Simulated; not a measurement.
MnSi:

```
CELL_PARAMETERS angstrom
3.07218 0.00000 0.00000
0.00000 3.07218 0.00000
0.00000 0.00000 3.07218
ATOMIC_POSITIONS crystal
Mn 0.00000 0.00000 0.00000
Si 0.50000 0.50000 0.50000
```

The cell was built by a generator and needn't be a form met in nature.

```yaml
Program: an electronic-structure code
Task: relaxation of cell and atoms
Functional: HF
Potentials_or_basis: built-in PAW
Cutoff: "420 eV (not typed: the program's choice for these potentials)"
k_mesh: 5 × 5 × 5
Occupations: fermi-dirac, width 0.05 eV
Spin: collinear spin, ferromagnetic start
Starting_moments: "[4.0, 0.0] μB"
```

At the start: volume 14.50 Å³/atom.

Q: Where does the relaxation end?

A: It ends after 8 steps and the volume is 20.85 Å³/atom (+43.8 %); space group Pm-3m (No. 221, to 0.05 Å); moment 4.20 μB per cell.

Step by step:
| step | energy change (eV) | largest force (eV/Å) | volume (Å³) |
| --- | --- | --- | --- |
| 1 | 0.0000 | 0.0000 | 29.00 |
| 2 | -0.8696 | 0.0000 | 33.45 |
| 3 | -1.2036 | 0.0000 | 38.33 |
| 4 | -1.2494 | 0.0000 | 40.98 |
| 5 | -1.2494 | 0.0000 | 41.78 |
| 6 | -1.2953 | 0.0000 | 41.78 |
| 7 | -1.2957 | 0.0000 | 41.70 |
| 8 | -1.2955 | 0.0000 | 41.70 |

Final structure:
```
Mn Si
1.0
     3.46766    0.00000    0.00000
     0.00000    3.46766    0.00000
     0.00000    0.00000    3.46766
Mn Si
1 1
Cartesian
  0.0000 0.0000 0.0000
  1.7338 1.7338 1.7338
```

Caveat: the k mesh is coarse (spacing up to 0.41 Å⁻¹), so the values aren't converged, least of all with exact exchange; the magnetic or orbital state may not be the lowest; the volume moved by over 15 %; the plane-wave basis is chosen anew once the cell has moved, so the energies of steps on either side of that aren't comparable; the pressure holds a Pulay correction of +0.7 GPa for the finite cutoff; the PAW data sets come from PBE, with cores solved anew for the run's functional, which leaves a small shift of forces and pressure.

Time and hardware: the HF cell relaxation behind this (2 atoms in its input) took 2.7 min on one NVIDIA H100 GPU, with 2 threads of AMD EPYC 7R13 (Zen 3). The host was shared with other jobs. The program was a development build.
